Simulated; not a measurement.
input.yaml

```yaml
crystal:
  lattice:
    - [0.0, 2.4886184952, 2.4886184952]
    - [2.4886184952, 0.0, 2.4886184952]
    - [2.4886184952, 2.4886184952, 0.0]
  atoms:
    - { symbol: Cr, position: [0.125, 0.125, 0.125] }
    - { symbol: Cr, position: [0.875, 0.875, 0.875] }
hamiltonian:
  xc: r2scan
  pseudopotentials:
    kind: paw
    paw:
      Cr: "pseudopotentials/Cr.paw"
basis:
  ecutwfc: 500
  fft_grid_basis: typed
kpoints:
  mp_grid: { grid: [12, 12, 12], shift: [0, 0, 0] }
magnetization:
  spin_polarized: false
scf:
  occupations: { method: fermi_dirac, width: 0.1 }
  lower_state_search: "off"
output:
  stress: true
  write_density: true
  write_potential: true
  elf: true
  volumetric_format: npy
```

Terminal output

```
Engine: dft, x86_64-unknown-linux-gnu
Pseudopotentials: kind: paw
Pseudopotential: Cr, paw, valence charge 14, recommended cutoff 500 eV (meta_gga) 
Functional definition: r2SCAN
  parameter k0 = 0.174
  parameter k1 = 0.065
  parameter a1 = 4.9479
  exchange = r2scan_x(k0 = k0, k1 = k1, a1 = a1)
  correlation = r2scan_c
Crystal: 2 atoms, lattice volume = 30.825 Å³
Basis set: ecut = 500 eV, 749 PW (Γ), exchange–correlation on 108×108×108 points (64 copies of the dense FFT grid, shifted against one another)
Bands: 18, of which v1, the nominal top of the filled ones, is band 14 counted from 1 (13 counted from 0)
Symmetry: 48 space group operations
Space group: Fd-3m (ITA 227), of the structure as read, at distance tolerance 3.1e-5 Å
k-points: 72 of 1728
Non-local potential: Cr, projectors of the file, l = 0: 3, l = 1: 2, l = 2: 3, l = 3: 1
PAW form: soft (Blöchl's): semilocal exchange-correlation on the pseudo side does not see the compensation charge
PAW frozen core: Cr, regenerated for the run's functional (the file was generated under x = pbe(κ = 0.804, μ = 0.2195149727645171), c = pbe(β = 0.06672455060314922))
PAW one-centre angular grid: Cr, 590 points (default); XC on 160 Gauss nodes
Initial density: superposition of atomic densities (neutral atoms: chi_scale 0, normalization atom), corrected by the library's trained network
Initial wavefunctions: pseudopotential atomic-orbital guess
Functional: x = r2scan, c = r2scan; τ floored in thin density (d = 2e-4 eV/Å³)
SCF iter   1: F=-6760.230855 eV  HF=-6760.221581 eV  |F-HF|=9.27e-3  |Δ(HF+E_count)|=         —  Δρ=8.12e-3  dr2=4.89e-3  dr2_τ=1.84e-2  ethr=1.77e-3  ⟨swp⟩=3.1  Hψ=5249  notcnv=0
SCF iter   2: F=-6760.235151 eV  HF=-6760.235696 eV  |F-HF|=5.44e-4  |Δ(HF+E_count)|=   1.41e-2  Δρ=6.06e-3  dr2=7.83e-3  dr2_τ=5.72e-4  ethr=1.75e-5  ⟨swp⟩=2.0  Hψ=3456  notcnv=0
SCF iter   3: F=-6760.237818 eV  HF=-6760.237094 eV  |F-HF|=7.24e-4  |Δ(HF+E_count)|=   1.40e-3  Δρ=2.93e-3  dr2=1.33e-3  dr2_τ=1.82e-4  ethr=1.75e-5  ⟨swp⟩=2.1  Hψ=1959  notcnv=0
SCF iter   4: F=-6760.238369 eV  HF=-6760.238232 eV  |F-HF|=1.38e-4  |Δ(HF+E_count)|=   1.14e-3  Δρ=5.93e-4  dr2=6.26e-5  dr2_τ=5.15e-6  ethr=4.75e-6  ⟨swp⟩=2.1  Hψ=2051  notcnv=0
SCF iter   5: F=-6760.238422 eV  HF=-6760.238394 eV  |F-HF|=2.72e-5  |Δ(HF+E_count)|=   1.63e-4  Δρ=2.20e-4  dr2=1.32e-5  dr2_τ=2.20e-7  ethr=2.24e-7  ⟨swp⟩=2.0  Hψ=1750  notcnv=0
SCF iter   6: F=-6760.238436 eV  HF=-6760.238433 eV  |F-HF|=3.12e-6  |Δ(HF+E_count)|=   3.90e-5  Δρ=7.49e-5  dr2=2.72e-6  dr2_τ=1.16e-8  ethr=4.72e-8  ⟨swp⟩=2.0  Hψ=1778  notcnv=0
SCF iter   7: F=-6760.238438 eV  HF=-6760.238439 eV  |F-HF|=2.13e-8  |Δ(HF+E_count)|=   5.17e-6  Δρ=2.31e-5  dr2=1.73e-7  dr2_τ=5.81e-9  ethr=9.71e-9  ⟨swp⟩=2.0  Hψ=1790  notcnv=0
SCF iter   8: F=-6760.238439 eV  HF=-6760.238439 eV  |F-HF|=5.18e-10  |Δ(HF+E_count)|=   4.44e-8  Δρ=5.07e-6  dr2=1.02e-8  dr2_τ=2.50e-10  ethr=3.57e-10  ⟨swp⟩=7.6  Hψ=7250  notcnv=0
SCF 1 converged in 8 iterations: F = -6760.238439 eV  dr2 = 1.02e-8
SCF converged after 8 iterations
Free energy (F): -6760.238439 eV
Harris-Foulkes:  -6760.238439 eV  (|F-HF|=5.18e-10)
Internal energy: -6760.119388 eV  (E = F + TS)
E sigma→0 (E₀):  -6760.178913 eV
Entropy (-TS):   -0.119051 eV (-59.526 meV/atom)
Fermi energy:    13.277631 eV
--- Per-component energies (eV) ---
  E_band       = -467.436308
  E_kinetic    = 695.172267
  E_local      = -3318.241006  (includes V_loc(G=0)·N_el)
  E_nonlocal   = 171.723318
  E_hartree    = 1434.902457
  E_xc         = -272.430992
  E_vxc        = -397.248865  (∫ρ·V_xc dr)
  E_paw        = -2416.130134  (= ΣΔE_a)
  E_vpaw       = -514.300655  (= ΣTr[D̂ρ^β])
  E_aug_tail   = 0.000502  (compensation charges beyond the density's cutoff)
  E_vtau       = 25.646992  (kinetic-family band-sum trace: ∫τ·v_τ [+ j·A + Jᵃ·Aᵃ] dr)
  E_ewald      = -3054.571145
  E_core_change = -0.544655  (= ΣΔE_core)
  E_smearing   = -0.119051  (= −TS)
  E_closure    = 0.000000  (closes the sum)
  Σ components = -6760.238439   (vs F -6760.238439, Δ=0.00e0)
--- Stress (GPa, compression-positive) ---
        4.657196       0.000000       0.000000
        0.000000       4.657196      -0.000000
        0.000000       0.000000       4.657196
  P = ⅓ Tr σ = 4.6572 GPa (46.572 kbar)
--- Band table (eV; the first three rows and the last of 72) ---
  k-point 0: bands = ["-60.6646", "-59.9229", "-31.0261", "-31.0261", "-31.0261", "-30.0158", "-30.0158", "-30.0158", "7.0902", "11.6046", "11.6046", "12.0048", "12.0048", "12.0048", "14.5065", "14.5065", "14.5065", "16.9548"]
  k-point 1: bands = ["-60.6554", "-59.9326", "-31.0353", "-31.0353", "-31.0262", "-30.0169", "-30.0064", "-30.0064", "7.2409", "11.4873", "11.4873", "12.0137", "12.1706", "12.1706", "14.3765", "14.4929", "14.4929", "16.9461"]
  k-point 2: bands = ["-60.6288", "-59.9604", "-31.0595", "-31.0595", "-31.0269", "-30.0196", "-29.9815", "-29.9815", "7.6798", "11.3538", "11.3538", "12.0561", "12.4087", "12.4087", "14.0066", "14.4964", "14.4964", "16.9130"]
  k-point 71: bands = ["-60.2984", "-60.2984", "-31.2801", "-31.2801", "-30.5225", "-30.5225", "-29.7673", "-29.7673", "10.2900", "10.2900", "12.5787", "12.5787", "13.2020", "13.2020", "13.6983", "13.6983", "17.0230", "17.0230"]
```

Command:

```sh
dft run input.yaml --threads 1 --pin off --max-ram 3584MiB --backend cpu --events-out ev --progress --plain --runs-dir out
```

On 1 thread of Intel(R) Xeon(R) Platinum 8259CL CPU @ 2.50GHz (Skylake/Cascade Lake) (shared host) this took about 9.5 s of wall time and 9.3 s of CPU time.
